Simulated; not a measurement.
Computed with DFT PBE, scalar-relativistic, plane waves, PAW. Settings: cutoff 420 eV, Γ-centred meshes spaced at most about 0.3 Å⁻¹, and about 0.25 Å⁻¹ or finer for metals (2π included), Gaussian smearing. Spin is collinear in cells that carry moments; the others ran without spin or lost their moments.

Temperature and zero-point effects are left out.

Two relaxed structures of Hf3B2Ru:

1. (no moments)

```yaml
crystal:
  lattice:
    - [2.65530, -4.40578, 0.00000]
    - [2.65530, 4.40578, 0.00000]
    - [0.00000, 0.00000, 4.24086]
  atoms:
    - { symbol: Hf, position: [0.21743, 0.78257, 0.00000] }
    - { symbol: Hf, position: [0.78257, 0.21743, 0.00000] }
    - { symbol: Hf, position: [0.00000, 0.00000, 0.50000] }
    - { symbol: B, position: [0.00000, 0.50000, 0.50000] }
    - { symbol: B, position: [0.50000, 0.00000, 0.50000] }
    - { symbol: Ru, position: [0.50000, 0.50000, 0.00000] }
```

2. (parallel moments up to 1.4 μB)

```yaml
crystal:
  lattice:
    - [6.09988, 0.00000, 0.00000]
    - [-3.04994, 5.28265, 0.00000]
    - [0.00000, 0.00000, 3.14322]
  atoms:
    - { symbol: Hf, position: [0.00000, 0.50000, 0.50000] }
    - { symbol: Hf, position: [0.50000, 0.00000, 0.50000] }
    - { symbol: Hf, position: [0.50000, 0.50000, 0.50000] }
    - { symbol: B, position: [0.66667, 0.33333, 0.00000] }
    - { symbol: B, position: [0.33333, 0.66667, 0.00000] }
    - { symbol: Ru, position: [0.00000, 0.00000, 0.00000] }
```

Task: Which form is favoured at zero pressure, and by what margin per atom?

Result: Cell 2 is lower, by 271 meV/atom. Cell 1 has space group Cmmm (No. 65), 16.5 Å³/atom and no gap on its mesh; cell 2 has space group P6/mmm (No. 191), 16.9 Å³/atom and no gap. Counting B atoms around Hf and Ru (those within 1.25 times the shortest such distance or 1.15 times the sum of covalent radii, 1.27 where that leaves under three; the shortest distance is added where it exceeds 1.18 times the sum of covalent radii), cell 1 has Hf 4, Ru 8 from 3.3 Å and cell 2 has Hf 4, Ru 6 from 3.5 Å. Their magnetic states differ too, which can make part of the margin. Even the lower one lies +0.26 eV/atom against the reference forms of the elements (uncorrected), so neither is stable at this level. Both come from invented guesses. The lowest form computed isn't among them: it has space group R-3c (No. 167), 15.9 Å³/atom and lies 0.58 eV/atom below the best shown.

Spin–orbit coupling, which can matter for Hf, is left out. Another magnetic order may lie lower. Cells relaxed within their symmetry can be saddle points. Some candidate types were left out of the draw beforehand, so a known form may be missing.
